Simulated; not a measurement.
Method: DFT PBE, scalar-relativistic, plane waves, PAW. Cutoff 420 eV, Γ-centred meshes of about 0.25 Å⁻¹ or finer for metals and 0.3 Å⁻¹ for insulators (2π included), Gaussian smearing. These runs have no spin polarisation.

All energies are static (0 K, no zero-point motion).

Compare these two cells of NiGe6Pd, each relaxed at this level.

A.

Space group P4/mmm (No. 123). a = 4.213 Å, b = 4.213 Å, c = 7.661 Å, α = 90.00°, β = 90.00°, γ = 90.00°
```tsv
atom	site	symmetry	x	y	z
Ni	1a	4/mmm	0.0000	0.0000	0.0000
Ge	4i	2mm.	0.0000	0.5000	0.7591
Ge	1b	4/mmm	0.0000	0.0000	0.5000
Ge	1c	4/mmm	0.5000	0.5000	0.0000
Pd	1d	4/mmm	0.5000	0.5000	0.5000
```

B.

Space group P4/mmm (No. 123). a = 3.946 Å, b = 3.946 Å, c = 9.475 Å, α = 90.00°, β = 90.00°, γ = 90.00°
```csv
atom,site,symmetry,x,y,z
Ni,1c,4/mmm,0.5000,0.5000,0.0000
Ge,4i,2mm.,0.0000,0.5000,0.8417
Ge,2g,4mm,0.0000,0.0000,0.6367
Pd,1d,4/mmm,0.5000,0.5000,0.5000
```

Question: Which would you expect to be lower, and how large is the difference?

Answer: A is lower, by 14 meV/atom. A has space group P4/mmm (No. 123), 17.0 Å³/atom and no gap on its mesh; B has space group P4/mmm (No. 123), 18.4 Å³/atom and no gap. Counting Ge atoms around Ni and Pd (those within 1.25 times the shortest such distance or 1.15 times the sum of covalent radii; a plus sign parts nearer from farther groups; the shortest distance is added where it is long for a bond), A has Ni 12, Pd 12 and B has Ni 8, Pd 8+8 from 3.1 Å. B holds Ge–Ge pairs (shortest 2.59 Å); in A the shortest Ge–Ge distance is 2.80 Å, near bonding range too. The denser one is the lower, and pressure would at first widen the difference. Even the lower one lies +0.15 eV/atom against the reference forms of the elements (uncorrected), so neither is stable at this level. In A, Ni is surrounded by 8 Ge at 2.80 Å and 4 Ge at 2.98 Å; Ge on a site of symmetry 2mm is surrounded by 2 Ni at 2.80 Å, 8 Ge at 2.80–2.98 Å and 2 Pd at 2.89 Å; around Pd lie 12 Ge at 2.89–2.98 Å; 2 more sites not described. In B, Ni is surrounded by 8 Ge at 2.48 Å; Ge on a site of symmetry 2mm has 2 Ni at 2.48 Å, 6 Ge at 2.77–2.79 Å and 1 Ge at 3.00 Å; around Pd lie 8 Ge at 3.08 Å and 8 Ge at 3.79 Å; 1 more site not described. Both come from trial cells of a structure search, whose lowest cell (P-6m2, 19.3 Å³/atom) lies 231 meV/atom below the lower of the two.

For metals, differences of a few meV/atom aren't resolved. Trial moments fell under 0.15 μB along the way in P4/mmm; another start might hold them. Cells relaxed within their symmetry can be saddle points. Some structure types and database cells were kept out of the candidates from the start, so a known form may be missing.

The small gap between A and B probably reflects a near balance of two poor compromises. In A, a close-packed arrangement like that of ordered Al₃Ti (D0₂₂) gives both metals twelve Ge neighbours, but Ge–Ge crowding keeps Ni–Ge at 2.80 Å and Pd–Ge at 2.89 Å, both long for such bonds. B gives Ni normal contacts at 2.48 Å, yet leaves Pd in an oversized cage with its nearest Ge at 3.08 Å, so much Pd d–Ge p bonding is probably lost.

Density alone doesn't explain the order, since the P-6m2 cell is the least dense of the three and by far the lowest. This suggests that neither framework suits so Ge-rich a composition, where Ge tends to favour fewer, shorter and more directional bonds. The 231 meV/atom drop also outweighs the +0.15 eV/atom of A, placing the P-6m2 cell below the elements. The positive energies therefore count against these two arrangements, not the composition, though decomposition into binary germanides and Ge remains untested.

Timing: 5 of the runs behind this (PBE cell relaxation; inputs of 8 atoms) took 1.9 to 5.2 min of wall time each (median 2.8 min), on one thread of Intel Xeon at 2.7 GHz. Launch command: `dft run input.yaml --threads 1 --pin off --max-ram 2560MiB --backend cpu --events-out ev --progress --plain --runs-dir out`. The hosts were shared, and the program was a development build.
